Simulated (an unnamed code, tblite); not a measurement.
# PbF2 with GFN2-xTB from a Python script

These are simulated results from tblite 0.8.0, not measurements. The cell was built from a prototype and was relaxed with r2SCAN in plane waves (unnamed code). It may be hypothetical. It is a single sheet, repeated along a and b, with vacuum along c. All runs are without spin polarisation.

In-plane lattice: a = 3.698 Å, b = 3.698 Å, γ = 120.0°; thickness between the outer nuclei 2.53 Å. Pb is surrounded by 6 F at 2.48 Å; F is surrounded by 3 Pb at 2.48 Å and 1 F at 2.53 Å.

tblite solves periodic systems at the zone centre alone, so the script builds a cluster of 3×3×1 conventional cells (27 atoms), which folds in a coarse mesh of k points.

The script, run.py:

```python
import json
from ase import Atoms
from ase.build import make_supercell
from ase.units import Bohr, GPa, Hartree
from tblite.interface import Calculator

atoms = Atoms(['Pb', 'F', 'F'],
              cell=[[3.698317, -0.0, 0.0], [-1.849159, 3.202837, 0.0], [0.0, 0.0, 28.792748]],
              scaled_positions=[[0.333333, 0.666667, 0.312579], [0.666667, 0.333333, 0.356551], [0.666667, 0.333333, 0.268606]],
              pbc=True)
cluster = make_supercell(atoms, [[3, 0, 0], [0, 3, 0], [0, 0, 1]])
calc = Calculator('GFN2-xTB', cluster.numbers, cluster.positions / Bohr, lattice=cluster.cell[:] / Bohr, periodic=cluster.pbc)
calc.set('temperature', 0.02 / Hartree)
calc.set('max-iter', 150)
res = calc.singlepoint()
levels = res.get('orbital-energies') * Hartree
nv = round(res.get('orbital-occupations').sum() / 2)
cells = len(cluster) // len(atoms)
out = {'energy_per_cell': res.get('energy') * Hartree / cells, 'homo': levels[nv - 1], 'lumo': levels[nv],
       'stress': (-res.get('virial') * Hartree / cluster.get_volume() / GPa).tolist(), 'charges': res.get('charges')[:len(atoms)].tolist(), 'electrons': 2 * nv / cells}
json.dump(out, open('results.json', 'w'))
for key, value in out.items():
    print(key, value)
```

Command: `python run.py`.

Output:

```
------------------------------------------------------------
  cycle        total energy    energy error   density error
------------------------------------------------------------
      1     -105.8797656459  -1.0588093E+02   3.5868492E-01
      2     -106.5319291917  -6.5216355E-01   1.3902760E-01
      3     -106.6419834053  -1.1005421E-01   2.9644245E-02
      4     -106.6110426570   3.0940748E-02   6.6825671E-02
      5     -106.6457173596  -3.4674703E-02   2.3475903E-02
      6     -106.6487834190  -3.0660594E-03   1.4576363E-02
      7     -106.6507497124  -1.9662935E-03   7.3082317E-04
      8     -106.6507538427  -4.1302382E-06   3.1792215E-04
      9     -106.6507547530  -9.1033569E-07   1.8347302E-05
------------------------------------------------------------

energy_per_cell -322.45720637496004
homo -13.477243819178586
lumo -9.065087440608535
stress [[1.2870442850131478, -1.672355529319991e-05, -1.9358774480457668e-10], [-1.6723555293236227e-05, 1.2870242019715383, 8.61153308802607e-11], [-1.935877789098286e-10, 8.611539854839903e-11, 0.37740961320142613]]
charges [0.9573435000679129, -0.47867153053544476, -0.4786718502999905]
electrons 18.0
```

The cycle table is in hartree for the whole cluster, and the lines after it are in eV (the energy for one cell). The printed stress is in GPa and positive in compression, and the pressure is its mean diagonal, here averaged over the vacuum too.

GFN2-xTB gives a gap of 4.41 eV. On the same cell, plane-wave PBE (unnamed code, 12×12×1 k points and the special points) gives a gap of 3.54 eV and r2SCAN a gap of 3.88 eV; on shared hosts these took about 12 and 31 core-seconds on the 3-atom cell. Spin-orbit coupling, left out in all these runs, can cut or reorder the gap by tenths of an eV, up to about 1 eV with Pb or Bi. xTB was fitted to molecules, so gaps, charges and pressures of solids can be far off, and the gap also depends on the size of the cluster.

xTB was fitted mostly to molecules, and a small cluster samples few k points, so gaps, pressures and kinks along a curve can be far from a solid's.

Spin-orbit coupling is left out; in compounds of Pb, Bi, Tl or Hg it can lower a gap by up to about 1 eV, split its edges or invert the bands.
